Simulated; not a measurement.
Pd$_{3}$Au: settings compared

Launch command:

```bash
dft run input.yaml --threads 1 --pin off --max-ram 2560MiB --backend cpu --events-out ev --progress --plain --runs-dir out
```

The input file (plane waves):

```yaml
crystal:
  lattice:
    - [3.775918, 0.0, 0.0]
    - [0.0, 3.775918, 0.0]
    - [0.0, 0.0, 3.775918]
  atoms:
    - { symbol: Au, position: [0.0, 0.0, 0.0] }
    - { symbol: Pd, position: [0.0, 0.5, 0.5] }
    - { symbol: Pd, position: [0.5, 0.0, 0.5] }
    - { symbol: Pd, position: [0.5, 0.5, 0.0] }
  symmetry: { tolerance: 0.0003 }
kpoints:
  mp_grid: { grid: [5, 5, 5], shift: [0, 0, 0] }
magnetization:
  spin_polarized: false
scf:
  occupations: { method: gaussian, width: 0.144 }
hamiltonian:
  pseudopotentials: { kind: paw }
  xc: r2scan
basis:
  ecutwfc: 500
output:
  forces: true
  stress: true
  eigenvalues: true
relax:
  max_steps: 40
  cell: {}
```

Origin of the cell: a known structure type with other elements, at an estimated volume, so it need not be a known compound.

Output of this run (shortened):

```
Pseudopotentials: kind: paw
Pseudopotential: Au, paw, valence charge 19, recommended cutoff 500 eV (meta_gga), Au.paw
Pseudopotential: Pd, paw, valence charge 18, recommended cutoff 500 eV (meta_gga), Pd.paw
Functional definition: r2SCAN
  exchange = r2scan_x(k0 = k0, k1 = k1, a1 = a1)
  correlation = r2scan_c
Crystal: 4 atoms, lattice volume = 53.835 Å³
Basis set: ecut = 500 eV, 1357 PW (Γ), exchange–correlation on 120×120×120 points (64 copies of the dense FFT grid, shifted against one another)
Bands: 44, of which v1, the nominal top of the filled ones, is band 37 counted from 1 (36 counted from 0)
Symmetry: 48 space group operations
Space group: Pm-3m (ITA 221), of the structure as read, at distance tolerance 1.1e-3 Å
[… 7 lines left out …]
Initial density: superposition of atomic densities (neutral atoms: chi_scale 0, normalization atom), corrected by the library's trained network
Functional: x = r2scan, c = r2scan; τ floored in thin density (d = 2e-4 eV/Å³)
SCF iter   1: F=—  HF=-34120.164524 eV  Δρ=2.06e-2  dr2=1.60e-1  dr2_τ=3.82e-2  defer=2
SCF iter   2: F=—  HF=-34120.152314 eV  Δρ=9.64e-3  dr2=2.70e-2  dr2_τ=4.26e-3  defer=2
SCF iter   3: F=—  HF=-34120.154337 eV  Δρ=3.53e-3  dr2=5.43e-3  dr2_τ=2.42e-4  defer=2
SCF iter   4: F=—  HF=-34120.154224 eV  Δρ=1.03e-3  dr2=4.89e-4  dr2_τ=1.62e-4  defer=2
SCF iter   5: F=—  HF=-34120.154403 eV  Δρ=4.35e-4  dr2=5.41e-5  dr2_τ=5.70e-6  defer=2
SCF iter   6: F=—  HF=-34120.154502 eV  Δρ=9.09e-5  dr2=2.93e-6  dr2_τ=2.86e-7  defer=2
SCF iter   7: F=—  HF=-34120.154509 eV  Δρ=1.78e-5  dr2=1.03e-7  dr2_τ=8.17e-9  defer=2
SCF iter   8: F=-34120.154509 eV  HF=-34120.154509 eV  Δρ=7.03e-6  dr2=2.15e-8  dr2_τ=7.50e-10
relax step   1: F+E_penalty+E_count = -34120.154509 eV  Δ(F+E_penalty+E_count) = +0.000e0 eV  max|allowed force component| = 0.0 eV/Å  Δτ_max = 0.0000 Å  P = +38.057 GPa  Ω = 53.835 Å³  (8 SC […]
relax step   2: F+E_penalty+E_count = -34120.985717 eV  Δ(F+E_penalty+E_count) = -8.312e-1 eV  max|allowed force component| = 0.0 eV/Å  Δτ_max = 0.0000 Å  P = +0.089 GPa  Ω = 62.099 Å³  energ […]
relax step   3: F+E_penalty+E_count = -34120.985692 eV  Δ(F+E_penalty+E_count) = +2.437e-5 eV  max|allowed force component| = 0.0 eV/Å  Δτ_max = 0.0000 Å  P = +0.025 GPa  Ω = 62.121 Å³  energ […]
relax step   4: F+E_penalty+E_count = -34121.001396 eV  Δ(F+E_penalty+E_count) = -1.570e-2 eV  max|allowed force component| = 0.0 eV/Å  Δτ_max = 0.0000 Å  P = +0.110 GPa  Ω = 62.121 Å³  stress off target by 1.10e-1 GPa […]
relax step   5: F+E_penalty+E_count = -34121.001355 eV  Δ(F+E_penalty+E_count) = +4.178e-5 eV  max|allowed force component| = 0.0 eV/Å  Δτ_max = 0.0000 Å  P = -0.000 GPa  Ω = 62.160 Å³  energ […]
relax step   6: F+E_penalty+E_count = -34121.001461 eV  Δ(F+E_penalty+E_count) = -1.063e-4 eV  max|allowed force component| = 0.0 eV/Å  Δτ_max = 0.0000 Å  P = +0.000 GPa  Ω = 62.160 Å³  stress off target by 3.11e-4 GPa […]
SCF 6 converged in 5 iterations: F = -34121.001461 eV  dr2 = 2.27e-11
basis re-selected at this cell: Δ(F+E_penalty+E_count) = -1.063e-4 eV, ΔP = +0.001 GPa vs the last step (what re-selecting the basis moved, of the pressure what is left beyond the Pulay corre […]
SCF converged after 5 iterations
Free energy (F): -34121.001461 eV
Harris-Foulkes:  -34121.001461 eV  (|F-HF|=7.28e-12)
Internal energy: -34120.960030 eV  (E = F + TS)
E sigma→0 (E₀):  -34120.980745 eV
Entropy (-TS):   -0.041431 eV (-10.358 meV/atom)
Fermi energy:    19.278852 eV
--- Per-component energies (eV) ---
  E_band       = -709.003009
  E_kinetic    = 2152.087623
  E_local      = -7058.991748  (includes V_loc(G=0)·N_el)
  E_nonlocal   = 729.877493
  E_hartree    = 2909.554127
  E_xc         = -698.858740
  E_vxc        = -1003.776299  (∫ρ·V_xc dr)
  E_paw        = -21048.118999  (= ΣΔE_a)
  E_vpaw       = -1419.406090  (= ΣTr[D̂ρ^β])
  E_aug_tail   = 0.001096  (compensation charges beyond the density's cutoff)
  E_vtau       = 72.096783  (kinetic-family band-sum trace: ∫τ·v_τ [+ j·A + Jᵃ·Aᵃ] dr)
  E_ewald      = -11104.978299
  E_core_change = -1.532583  (= ΣΔE_core)
  E_smearing   = -0.041431  (= −TS)
  Σ components = -34121.001461   (vs F -34121.001461, Δ=0.00e0)
--- Forces (eV/Å), atoms counted from 1 ---
  atom   1  Au    -0.000000     0.000000    -0.000000
  atom   2  Pd     0.000000     0.000000    -0.000000
  atom   3  Pd     0.000000    -0.000000    -0.000000
  atom   4  Pd    -0.000000    -0.000000     0.000000
  max |Σ_I F_I| component: 0.0 eV/Å
--- Stress (GPa, compression-positive) ---
        0.000311      -0.000000       0.000000
       -0.000000       0.000311      -0.000000
        0.000000       0.000000       0.000311
  P = ⅓ Tr σ = 0.0003 GPa (0.003 kbar)
--- Relaxed structure (4 steps of the walk, 4 accepted, 2 SCFs on fresh bases) ---
  F+E_penalty+E_count = -34121.001461 eV   max|allowed force component| = 0.0 eV/Å   (the final SCF, on the basis selected at the relaxed cell)
  cell:  # Å, volume = 62.1597 Å³
    - [3.961287, 0.0, 0.0]
    - [0.0, 3.961287, 0.0]
    - [0.0, 0.0, 3.961287]
  atoms:
    - { symbol: Au, position: [0.0, 0.0, 0.0] }
    - { symbol: Pd, position: [0.0, 0.5, 0.5] }
    - { symbol: Pd, position: [0.5, 0.0, 0.5] }
    - { symbol: Pd, position: [0.5, 0.5, 0.0] }
```

The same input was run again with these changes:

1. `hamiltonian.hubbard` default → { sites: [{ species: Pd, l: d, u_eff: 5.0 }], double_counting: fll }; `scf.n_extra_bands` default → 4; `scf.occupations.width` 0.144 → 0.005
2. `scf.n_extra_bands` default → 16; `crystal.symmetry` { tolerance: 0.0003 } → { detect: false }
3. `scf.occupations.width` 0.144 → default; `scf.occupations.method` gaussian → tetrahedron
4. `kpoints.mp_grid.kspacing` default → 0.3; `scf.max_iter` default → 100

```
 run            end  SCF iterations  volume (Å³/atom)  max force component (eV/Å)  moment (μB)  ΔE(σ→0) (meV/atom)
base      converged              38             15.54                       0.000            –                   0
   1      converged              45             15.67                       0.000            –                   –
   2      converged              44             15.54                       0.000            –                0.00
   3      converged              40             15.53                       0.000            –                0.01
   4  input refused               0                 –                           –            –                   –
```

Energies are compared only where functional, datasets, charge and starting cell are the same.

Caveats of the base run: no moments, though an odd count or open d shells may carry them; no spin-orbit coupling, though heavy elements are present; the k mesh is coarse if the cell is a metal; the relaxation held the start's symmetry, so the end may be a saddle point.

Run 2: the displaced walk ended near the symmetry of the start; the program displaced the start to leave a saddle point.
Run 3: forces and stress under tetrahedra may miss the slope of the energy.

The base run ran for 25 s on 1 thread of Arm Neoverse V1, with other jobs on the host, peak memory 0.44 GiB, from the program's own first density.
